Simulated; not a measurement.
## LaZn from its elements: all-electron against pseudopotential results

```
La Zn
1.0
     3.76321    0.00000    0.00000
     0.00000    3.76321    0.00000
     0.00000    0.00000    3.76321
La Zn
1 1
Direct
  0.50000 0.50000 0.50000
  0.00000 0.00000 0.00000
```

The cell comes from a relaxation on PAW files under the same functional, begun from a database entry that needn't be the ground state.

All numbers are PBE results (scalar-relativistic) from the program, with a Γ-centred 11×11×11 k mesh, Fermi–Dirac smearing of 0.05 eV, no spin polarisation. Methods: LAPW: all electrons, basis error target 0.5 meV/atom; PAW: frozen-core files, cutoff 420 eV; norm-conserving: pseudopotentials, cutoff 1497 eV.

The elements are taken as La dhcp, Zn hcp, each relaxed on PAW files under the same functional and computed by the same method as the compound; zero-point and thermal terms are left out.

Spin–orbit coupling is left out, which matters for the heavy atoms. The norm-conserving files are those that the library serves for this functional.

Q: Give the formation energy by each method, with the residual pressure at this cell and the LAPW gap.

A: 

| method | ΔE(formation) (eV/atom) | P at this cell (GPa) | gap (eV) |
| --- | --- | --- | --- |
| LAPW | -0.316 | 0.02 | 0.00 |
| PAW | -0.317 | 0.00 | – |
| norm-conserving | -0.317 | -0.01 | – |

Q: Give the LAPW value for one formula unit in kJ/mol.

A: -0.316 eV/atom × 2 atoms × 96.485 kJ/(mol·eV) = -61.0 kJ/mol, at zero temperature and without zero-point motion.

Q: How does the cell move when LAPW relaxes it further?

A: It takes no step: the LAPW pressure of 0.02 GPa and the forces already lie within the run's tolerances.

Time and hardware: 4 timed runs behind this (inputs of 2 atoms) needed 6.6 to 29 s of wall time each, on one thread of Arm Neoverse V1. Launch command: `dft run input.yaml --threads 1 --pin off --max-ram 2048MiB --backend cpu --events-out ev --progress --plain --runs-dir out`. The hosts were shared, so the times are rough. The program was a development build.
